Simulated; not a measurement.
Elements on the sites of an ideal bcc lattice, at a guessed lattice constant:

```xyz
12
Lattice="-3.6618 -3.6618 3.6618 -3.6618 3.6618 -3.6618 1.8309 -5.4927 -5.4927" Properties=species:S:1:pos:R:3 pbc="T T T"
Li   -3.6618   -3.6618   -3.6618
Li   -1.8309   -1.8309   -5.4927
Ca    0.0000   -3.6618   -3.6618
Ca   -5.4927   -1.8309   -1.8309
Ca   -3.6618    0.0000   -3.6618
Sc   -1.8309   -5.4927   -1.8309
Sc   -3.6618   -3.6618    0.0000
Ti   -3.6618    0.0000    0.0000
Zn   -1.8309   -1.8309   -1.8309
Zn   -1.8309    1.8309   -1.8309
Zn   -1.8309   -1.8309    1.8309
Zn    0.0000    0.0000    0.0000
```

Cell and atoms were relaxed without symmetry on coarser meshes and computed once more. Level of theory: DFT PBE, scalar-relativistic, plane waves, PAW.

Cutoff 420 eV; k points 6×7×5 on the computed 12-atom cell (Γ-centred); Gaussian smearing, width 0.10 eV; no spin polarisation.

The relaxation ran on 2×2×2 (shifted) and then 3×4×3 k points with a smearing of 0.1 eV, from sites shaken by 0.02 Å.

Task: What does the relaxation give?

Result: A volume of 22.56 Å³/atom and no gap on the mesh. It lies 0.07 eV/atom below the elements' standard states (static lattices, no corrections for gases). The atoms leave their sites by 1.18 Å (root mean square) and 1.86 Å at most, and the cell stretches by up to 23.9 % at fixed volume, so the lattice hasn't survived.

```xyz
12
Lattice="-4.8977 -3.4987 3.6749 -3.4787 2.5187 -3.2482 1.6800 -4.5420 -5.5842" Properties=species:S:1:pos:R:3 pbc="T T T"
Li   -3.8389   -2.9335   -4.3574
Li   -1.6055   -2.4603   -6.2886
Ca   -0.8078   -3.0519   -3.1696
Ca   -5.5728   -2.8068   -1.8362
Ca   -3.2143   -0.1733   -2.7914
Sc   -3.2468   -5.4900   -2.1804
Sc   -4.7029   -3.2443    1.4546
Ti   -4.0580   -0.7342    0.3867
Zn   -2.6911   -2.9125   -0.6492
Zn   -5.0031   -5.3984   -4.7762
Zn   -4.0854   -3.8314   -6.8078
Zn    0.2743   -4.6764   -5.5257
```

Cost: 2 runs of about 30 core-minutes in all (earlier runs that led there not counted), on AMD EPYC 7571 (shared hosts).